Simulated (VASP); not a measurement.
**CuCl (rocksalt): a LDA relaxation of cell and atoms in VASP**

INCAR

```
IBRION = 2
SIGMA = 0.02
EDIFF = 1E-7
NSW = 40
EDIFFG = -5E-3
LWAVE = .FALSE.
NELM = 120
PREC = Accurate
LCHARG = .FALSE.
ENCUT = 600
LASPH = .TRUE.
GGA = CA
ISIF = 3
ISMEAR = -1
NBANDS = 16
LREAL = .FALSE.
```

KPOINTS

```
KPOINTS created by Atomic Simulation Environment
0
Gamma
8 8 8
0 0 0
```

POSCAR

```
Cu Cl
 1.0000000000000000
     0.0000000000000000    2.5691621960613538    2.5691621960613533
     2.5691621960613538    0.0000000000000000    2.5691621960613533
     2.5691621960613538    2.5691621960613538   -0.0000000000000000
 Cu  Cl
   1   1
Cartesian
  0.0000000000000000  0.0000000000000000  0.0000000000000000
  2.5691621960613533  2.5691621960613533  2.5691621960613529
```

VASP ran with the recommended LDA PAW datasets (18 valence electrons in the cell).

Command

```
mpirun -np 1 vasp_std
```

OSZICAR

```
N       E                     dE             d eps       ncg     rms          rms(c)
DAV:   1     0.117380989677E+03    0.11738E+03   -0.94918E+03   960   0.174E+03
DAV:   2     0.472775768577E+00   -0.11691E+03   -0.10694E+03  1088   0.297E+02
DAV:   3    -0.752771406180E+01   -0.80005E+01   -0.78854E+01  1136   0.778E+01
DAV:   4    -0.769781995098E+01   -0.17011E+00   -0.16991E+00  1152   0.106E+01
DAV:   5    -0.770338910033E+01   -0.55691E-02   -0.55689E-02  1272   0.211E+00    0.947E+00
DAV:   6    -0.757915347906E+01    0.12424E+00   -0.14830E+00  1168   0.328E+01    0.464E+00
DAV:   7    -0.750652608162E+01    0.72627E-01   -0.51972E-01  1008   0.200E+01    0.297E+00
DAV:   8    -0.749914983921E+01    0.73762E-02   -0.12936E-02  1496   0.260E+00    0.672E-01
DAV:   9    -0.749854457121E+01    0.60527E-03   -0.34854E-03  1280   0.135E+00    0.116E-01
DAV:  10    -0.749852153450E+01    0.23037E-04   -0.31646E-04  1432   0.293E-01    0.323E-02
DAV:  11    -0.749852427811E+01   -0.27436E-05   -0.29517E-05  1432   0.908E-02    0.185E-02
DAV:  12    -0.749852363177E+01    0.64634E-06   -0.16095E-06  1336   0.146E-02    0.140E-02
DAV:  13    -0.749852338393E+01    0.24784E-06   -0.87253E-07  1360   0.243E-02    0.706E-04
DAV:  14    -0.749852338843E+01   -0.45054E-08   -0.92903E-08   744   0.241E-03
   1 F= -.74985234E+01 E0= -.74985234E+01  d E =-.749852E+01
```

From OUTCAR

```
k-points           NKPTS =     29   k-points in BZ     NKDIM =     29   number of bands    NBANDS=     16

   NELECT =      18.0000    total number of electrons

   dimension x,y,z NGX =    28 NGY =   28 NGZ =   28
   dimension x,y,z NGXF=    56 NGYF=   56 NGZF=   56

  energy-cutoff  :      600.00
  volume of cell :       30.01
      direct lattice vectors                 reciprocal lattice vectors
     0.000000000  2.466412795  2.466412795    -0.202723567  0.202723567  0.202723567
     2.466412795  0.000000000  2.466412795     0.202723567 -0.202723567  0.202723567
     2.466412795  2.466412795  0.000000000     0.202723567  0.202723567 -0.202723567

 k-points in reciprocal lattice and weights: KPOINTS created by Atomic Simulation Env
   0.00000000  0.00000000  0.00000000       0.002
   0.12500000  0.00000000  0.00000000       0.016
   0.25000000  0.00000000  0.00000000       0.016
   0.37500000  0.00000000  0.00000000       0.016
   0.50000000  0.00000000  0.00000000       0.008
   0.12500000  0.12500000  0.00000000       0.012
   0.25000000  0.12500000  0.00000000       0.047
   0.37500000  0.12500000  0.00000000       0.047
   ...

 E-fermi :   6.9200

 k-point     1 :       0.0000    0.0000    0.0000
  band No.  band energies     occupation
      1     -11.1680      2.00000
      2       2.9205      2.00000
      3       2.9205      2.00000
      4       2.9205      2.00000
      5       4.5093      2.00000
      6       4.5093      2.00000
      7       4.5093      2.00000
      8       4.5549      2.00000
      9       4.5549      2.00000
     10       7.2324      0.00000
     11      16.1122      0.00000
     12      16.1122      0.00000
     13      16.1122      0.00000
     14      19.1157      0.00000
     15      19.4380      0.00000
     16      19.4380      0.00000

 k-point     2 :       0.1250    0.0000    0.0000
  band No.  band energies     occupation
      1     -11.0340      2.00000
      2       1.8978      2.00000
      3       2.5434      2.00000
      4       2.5434      2.00000
      5       4.5811      2.00000
      6       4.5811      2.00000
      7       4.6576      2.00000
      8       4.9918      2.00000
      9       4.9918      2.00000
     10       8.1451      0.00000
     11      14.8837      0.00000
     12      15.9222      0.00000
     13      15.9222      0.00000
     14      17.6318      0.00000
     15      17.6318      0.00000
     16      19.2590      0.00000

 k-point     3 :       0.2500    0.0000    0.0000
  band No.  band energies     occupation
      1     -10.6814      2.00000
      2       0.2355      2.00000
      3       1.9638      2.00000
      4       1.9638      2.00000
      5       4.7483      2.00000
      6       4.7483      2.00000
      7       4.8395      2.00000
      8       5.7454      2.00000
      9       5.7454      2.00000
     10       9.4992      0.00000
     11      13.6268      0.00000
     12      14.4845      0.00000
     13      14.4845      0.00000
     14      18.0500      0.00000
     15      18.0500      0.00000
     16      18.9263      0.00000

 k-point     4 :       0.3750    0.0000    0.0000
  band No.  band energies     occupation
      1     -10.2749      2.00000
      2      -1.0826      2.00000
      3       1.5535      2.00000
      4       1.5535      2.00000
      5       4.9247      2.00000
      6       4.9247      2.00000
      7       5.0442      2.00000
      8       6.3707      2.00000
      9       6.3707      2.00000
     10       9.7329      0.00000
     11      13.1640      0.00000
     12      13.1640      0.00000
     13      13.7104      0.00000
     14      19.2650      0.00000
     15      19.5032      0.00000
     16      19.5032      0.00000

 k-point     5 :       0.5000    0.0000    0.0000
  band No.  band energies     occupation
      1     -10.0851      2.00000
      2      -1.5912      2.00000
      3       1.4091      2.00000
      4       1.4091      2.00000
      5       5.0007      2.00000
      6       5.0007      2.00000
      7       5.1525      2.00000
      8       6.6246      2.00000
      9       6.6246      2.00000
     10       9.5306      0.00000
     11      12.6571      0.00000
     12      12.6571      0.00000
     13      14.0421      0.00000
     14      19.9776      0.00000
     15      20.5833      0.00000
     16      20.5833      0.00000

 k-point     6 :       0.1250    0.1250    0.0000
  band No.  band energies     occupation
      1     -10.9914      2.00000
      2       1.6475      2.00000
      3       2.5641      2.00000
      4       2.5641      2.00000
      5       4.4279      2.00000
      6       4.5894      2.00000
      7       4.8025      2.00000
      8       4.8025      2.00000
      9       5.0690      2.00000
     10       8.5333      0.00000
     11      14.9734      0.00000
     12      15.3526      0.00000
     13      15.9401      0.00000
     14      15.9401      0.00000
     15      19.6650      0.00000
     16      20.8505      0.00000

 k-point     7 :       0.2500    0.1250    0.0000
  band No.  band energies     occupation
      1     -10.7166      2.00000
      2       0.5550      2.00000
      3       1.9962      2.00000
      4       2.1231      2.00000
      5       4.4863      2.00000
      6       4.7471      2.00000
      7       4.9398      2.00000
      8       5.1716      2.00000
      9       5.6180      2.00000
     10       9.7569      0.00000
     11      13.3282      0.00000
     12      14.1061      0.00000
     13      15.4825      0.00000
     14      16.6387      0.00000
     15      19.3337      0.00000
     16      20.6066      0.00000

 k-point     8 :       0.3750    0.1250    0.0000
  band No.  band energies     occupation
      1     -10.3296      2.00000
      2      -0.6408      2.00000
      3       1.4387      2.00000
      4       1.6692      2.00000
      5       4.6822      2.00000
      6       4.9452      2.00000
      7       5.0666      2.00000
      8       5.7183      2.00000
      9       6.1729      2.00000
     10      10.3922      0.00000
     11      11.9624      0.00000
     12      14.0641      0.00000
     13      14.3383      0.00000
     14      17.8728      0.00000
     15      20.2425      0.00000
     16      20.6206      0.00000

 k-point     9 :       0.5000    0.1250    0.0000
  band No.  band energies     occupation
      1     -10.0599      2.00000
      2      -1.3447      2.00000
      3       1.1658      2.00000
      4       1.4221      2.00000
      5       4.9000      2.00000
      6       5.0158      2.00000
      7       5.1312      2.00000
      8       6.2381      2.00000
      9       6.2715      2.00000
     10      10.3043      0.00000
     11      11.5675      0.00000
     12      13.3844      0.00000
     13      14.6445      0.00000
     14      19.2021      0.00000
     15      20.7460      0.00000
     16      21.6385      0.00000

 k-point    10 :      -0.3750    0.1250    0.0000
  band No.  band energies     occupation
      1     -10.1199      2.00000
      2      -1.1986      2.00000
      3       1.2094      2.00000
      4       1.4357      2.00000
      5       4.9347      2.00000
      6       4.9590      2.00000
      7       5.1037      2.00000
      8       5.8931      2.00000
      9       6.5759      2.00000
     10      10.3981      0.00000
     11      11.9583      0.00000
     12      13.1189      0.00000
     13      14.3882      0.00000
     14      19.1816      0.00000
     15      20.1182      0.00000
     16      21.5805      0.00000

 k-point    11 :      -0.2500    0.1250    0.0000
  band No.  band energies     occupation
      1     -10.4582      2.00000
      2      -0.2845      2.00000
      3       1.5755      2.00000
      4       1.6950      2.00000
      5       4.7695      2.00000
      6       4.8322      2.00000
      7       5.0203      2.00000
      8       5.3816      2.00000
      9       6.3712      2.00000
     10      10.3773      0.00000
     11      12.8437      0.00000
     12      13.7814      0.00000
     13      13.8472      0.00000
     14      17.5318      0.00000
     15      20.1021      0.00000
     16      20.4667      0.00000

 k-point    12 :      -0.1250    0.1250    0.0000
  band No.  band energies     occupation
      1     -10.8285      2.00000
      2       0.9425      2.00000
      3       2.1255      2.00000
      4       2.1829      2.00000
      5       4.6232      2.00000
      6       4.7173      2.00000
      7       4.8501      2.00000
      8       4.9379      2.00000
      9       5.7217      2.00000
     10       9.2377      0.00000
     11      14.2007      0.00000
     12      14.4765      0.00000
     13      15.2349      0.00000
     14      16.5662      0.00000
     15      18.8255      0.00000
     16      20.4559      0.00000

 ...

  Total        0.0014976      0.0014976      0.0014976     -0.0000000     -0.0000000      0.0000000
  in kB        0.0799604      0.0799604      0.0799604     -0.0000000     -0.0000000      0.0000000
  external PRESSURE =       0.0799604 kB  Pullay stress =       0.0000000 kB

 POSITION                                       TOTAL-FORCE (eV/Angst)
 -----------------------------------------------------------------------------------
      0.00000      0.00000      0.00000        -0.000000     -0.000000     -0.000000
      2.46641      2.46641      2.46641         0.000000      0.000000      0.000000
 -----------------------------------------------------------------------------------
    total drift:                                0.000000      0.000000      0.000000

  FREE ENERGIE OF THE ION-ELECTRON SYSTEM (eV)
  ---------------------------------------------------
  free  energy   TOTEN  =        -7.4985233884 eV

  energy  without entropy=       -7.4985233789  energy(sigma->0) =       -7.49852338
```

CONTCAR

```
Cu Cl
   1.00000000000000
     0.0000000000000000    2.4664127948588193    2.4664127948588188
     2.4664127948588193    0.0000000000000000    2.4664127948588188
     2.4664127948588193    2.4664127948588193    0.0000000000000000
  Cu              Cl
     1     1
Direct
     0.0000000000000000    0.0000000000000000    0.0000000000000000
     0.5000000000000000    0.5000000000000000    0.5000000000000000

  0.00000000E+00  0.00000000E+00  0.00000000E+00
  0.00000000E+00  0.00000000E+00  0.00000000E+00
```

```json
{
  "relaxed cell vector lengths": "3.488, 3.488, 3.488 Å",
  "relaxed cell volume": "30.01 Å³"
}
```

The run was restarted once from its relaxed cell; OSZICAR and OUTCAR are the second run's.

The run (the restart alone) took about 17 s on one core of a shared host (Intel Xeon Platinum 8488C) and held 0.14 GiB at most.
